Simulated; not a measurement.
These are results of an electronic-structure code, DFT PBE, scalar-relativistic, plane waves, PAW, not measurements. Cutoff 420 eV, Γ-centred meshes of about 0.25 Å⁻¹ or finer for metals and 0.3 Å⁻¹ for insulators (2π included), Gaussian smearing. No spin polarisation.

Structures of ScAl2As3, relaxed with PBE:

A. Space group Imm2 (No. 44), orthorhombic, a = 4.094 Å, b = 12.497 Å, c = 5.920 Å. Sc has 4 As at 2.63–2.67 Å; Al has 4 As at 2.48–2.49 Å; As on a site of symmetry m is surrounded by 3 Al at 2.48–2.49 Å and 1 Sc at 2.67 Å; around As on a site of symmetry mm2 lie 2 Al at 2.49 Å and 2 Sc at 2.63 Å.

B. Space group P3m1 (No. 156), trigonal, a = 3.995 Å, c = 10.102 Å. Sc has 3 As at 2.63 Å, 3 As at 3.07 Å and 1 Al at 3.11 Å; Al on its first site is surrounded by 4 As at 2.44–2.55 Å and 1 Sc at 3.11 Å; around Al on its second site lie 4 As at 2.42–2.47 Å; As on its first site has 3 Al at 2.55 Å and 3 Sc at 3.07 Å; 2 more sites not described.

C. Space group Cmc2_1 (No. 36), orthorhombic, a = 12.580 Å, b = 7.287 Å, c = 6.573 Å. Sc is surrounded by 4 As at 2.66–2.68 Å; Al is surrounded by 4 As at 2.47–2.50 Å; around As on a site of symmetry 1 lie 3 Al at 2.47–2.48 Å and 1 Sc at 2.66 Å; As on a site of symmetry m is surrounded by 2 Al at 2.50 Å and 2 Sc at 2.66–2.68 Å.

With PBE the energies per atom relative to A are: B −46 meV, C −14 meV.

Question: What do the differences become with r2SCAN (500 eV) at these PBE geometries?

Answer: The order stays B < C < A.

```
cell   group  coarse PBE screen (meV/atom, to 10)  PBE, fine mesh (meV/atom)  r2SCAN at the PBE cell (meV/atom)  r2SCAN pressure (GPa)  gap PBE (eV)  gap r2SCAN (eV)
   A    Imm2                                    0                          0                                  0                   -1.4          1.37             1.68
   B    P3m1                                  -40                        -46                                -44                   -1.5          0.70             1.00
   C  Cmc2_1                                  -20                        -14                                -14                   -1.4          1.51             1.82
```

Energies count from A, gaps are read on the mesh, and pressure is positive in compression.

Kohn–Sham gaps at this level usually fall short of measured ones. With atoms moved at random, A, B and C came back.

Wall-clock times, where recorded: r2SCAN single point (3 runs, 6 to 12 atoms), 27 to 40 s each on one thread; PBE cell relaxation (3 runs, 6 to 12 atoms), 74 to 95 s each on one thread; PBE phonon run, 11 min on 3 threads. They ran on Intel Xeon 6975P-C (Granite Rapids). Launch command of the longest: `dft run input.yaml --threads 3 --pin off --max-ram 7680MiB --backend cpu --events-out ev --progress --plain --runs-dir out`. Each time covers all that its run computed. The hosts were shared, so the times are rough. The program was a development build.
